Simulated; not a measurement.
# 5 guesses for Ti₃Te₃Mo₂ and where they end

Theory: DFT PBE, scalar-relativistic, plane waves, PAW. All cells share a 420 eV cutoff and Γ-centred k meshes spaced about 0.3 Å⁻¹ or finer (0.25 for metals, 2π included). No spin polarisation in the final relaxations.

Each guess was relaxed in cell and atoms at zero pressure, within the symmetry of its start. These are static total energies at zero pressure. Coordination counts Te atoms around Mo and Ti (those within 1.25 times the shortest such distance or 1.15 times the sum of covalent radii, 1.27 where that leaves under three; a plus sign parts nearer from farther groups; the shortest distance is added where it exceeds 1.18 times the sum of covalent radii; a slash parts the counts of unlike sites).

| guess | made from | start group | V start (Å³/atom) | end group | V end (Å³/atom) | coordination at the end | gap on mesh (eV) | E over the lowest end (meV/atom) |
| --- | --- | --- | --- | --- | --- | --- | --- | --- |
| 1 | Zr2Zn3Ga3 type | Pmmm | 22.5 | Pmmm | 18.4 | Ti 4/8, Mo 6 | 0 | 50 |
| 2 | Mn3Fe3Ge2 type | P-6m2 | 19.7 | P-6m2 | 20.6 | Ti 4, Mo 6/6 from 3.7 Å | 0 | 123 |
| 3 | Ti3In3Rh2 type | P-62m | 22.0 | P-62m | 20.9 | Ti 2+4, Mo 3 | 0 | 0 |
| 4 | Tb2In3Sn3 type | Pmmm | 22.0 | ? | ? | ? | ? | ? |
| 5 | Cr3Si2Mo3 type | R32 | 20.4 | R32 | 18.9 | Ti 2+2+2, Mo 6 | 0 | 85 |

Guess 4 as it starts:

```cif
data_structure
_symmetry_space_group_name_H-M 'Pmmm'
_symmetry_Int_Tables_number 47
_cell_length_a 4.4325
_cell_length_b 4.4656
_cell_length_c 8.9033
_cell_angle_alpha 90.000
_cell_angle_beta 90.000
_cell_angle_gamma 90.000
_cell_volume 176.23
loop_
_atom_site_label
_atom_site_type_symbol
_atom_site_symmetry_multiplicity
_atom_site_Wyckoff_symbol
_atom_site_fract_x
_atom_site_fract_y
_atom_site_fract_z
_atom_site_occupancy
Ti1 Ti 2 t 0.50000 0.50000 0.75170 1
Ti2 Ti 1 e 0.00000 0.50000 0.00000 1
Te1 Te 1 g 0.00000 0.50000 0.50000 1
Te2 Te 1 b 0.50000 0.00000 0.00000 1
Te3 Te 1 d 0.50000 0.00000 0.50000 1
Mo1 Mo 2 q 0.00000 0.00000 0.74512 1
```

Question: Fill in the missing row: what does this guess relax into, and where does it rank?

Answer: It ends in space group Pmmm (No. 47), with a = 4.594 Å, b = 4.700 Å, c = 6.819 Å, 18.4 Å³/atom and no gap. It lies 110 meV/atom over the lowest end, above guess 5 and below guess 2. Counting Te atoms around Mo and Ti, this end has Ti 6, Mo 6 and the lowest (guess 3) has Ti 2+4, Mo 3.

```yaml
crystal:
  lattice:
    - [4.59382, 0.00000, 0.00000]
    - [0.00000, 4.70000, 0.00000]
    - [0.00000, 0.00000, 6.81895]
  atoms:
    - { symbol: Ti, position: [0.50000, 0.50000, 0.73351] }
    - { symbol: Ti, position: [0.50000, 0.50000, 0.26649] }
    - { symbol: Ti, position: [0.50000, 0.00000, 0.00000] }
    - { symbol: Te, position: [0.50000, 0.00000, 0.50000] }
    - { symbol: Te, position: [0.00000, 0.50000, 0.00000] }
    - { symbol: Te, position: [0.00000, 0.50000, 0.50000] }
    - { symbol: Mo, position: [0.00000, 0.00000, 0.76006] }
    - { symbol: Mo, position: [0.00000, 0.00000, 0.23994] }
```

Formation energies are uncorrected and refer to the elements' standard structures at the same level.

Question: Is the lowest end bound against the elements?

Answer: Yes: its formation energy is −0.07 eV/atom. It lies below the elements, which doesn't yet make it stable against other compounds or structures.

For metals, differences of a few meV/atom aren't resolved. These runs have no spin–orbit coupling, which can matter for Te. The reference form of Te is held partly by dispersion forces, which this level lacks. Cells relaxed within their symmetry can be saddle points. A lower structure may well exist outside this small set. Some candidate types were left out of the draw beforehand, so a known form may be missing.

Timing: 10 of the runs behind this (PBE cell relaxation; inputs of 8 atoms) took 61 s to 5.9 min of wall time each (median 2.6 min), on one thread of Intel Xeon Platinum 8259CL (Skylake/Cascade Lake). Launch command: `dft run input.yaml --threads 1 --pin off --max-ram 2560MiB --backend cpu --events-out ev --progress --plain --runs-dir out`. The hosts were shared with other jobs. The program was a development build.
